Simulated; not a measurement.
Level of theory: DFT, PBE, scalar-relativistic, no spin polarisation; plane waves to 420 eV with PAW datasets, Γ-centred 8×8×8 mesh, 0.05 eV Gaussian smearing; PAW files: the program's generated set soft_2.

A compound KXO3 has these computed properties.

```yaml
Space_group: Pm-3m (No. 221)
Conventional_cell: a = 4.024 Å, b = 4.024 Å, c = 4.024 Å, α = 90.00°, β = 90.00°, γ = 90.00°
Volume: 13.04 Å³/atom
Band_gap: 2.16 eV
Smallest_direct_gap: 2.78 eV
Bader_charges: K 0.82; X 2.91; O -1.24 e
Formation_energy_from_the_elements_0_K_uncorrected: -2.66 eV/atom
Bulk_modulus_Birch–Murnaghan: 188 GPa
Pressure_derivative_B0′: 4.5
Shear_modulus_Hill: 123 GPa
Young's_modulus: 302 GPa
Poisson's_ratio: 0.23
Elastically_stable: yes
```

Sites: K on 1a, X on 1b, O on 3c.

Which element is X?
A. Ta
B. Lu
C. W
D. Re

A. X is Ta, so the compound is KTaO3.

The start was a prototype's sites filled with these elements; the Crystallography Open Database holds the compound in this structure. The ideal cubic cell shuts out tilts of the octahedra, which such structures often take.

Semilocal functionals underestimate band gaps, commonly by a third or more. These numbers lack spin–orbit coupling.

Wall-clock times with 5 atoms in the input, where recorded: PBE single point (8 runs), 0.97 to 13 s each; PBE elastic-constant run, 12 s. They ran on 4 threads of Arm Neoverse V2. The times give a sense of scale, and aren't a controlled comparison. The hosts were shared with other jobs. The program was a development build.
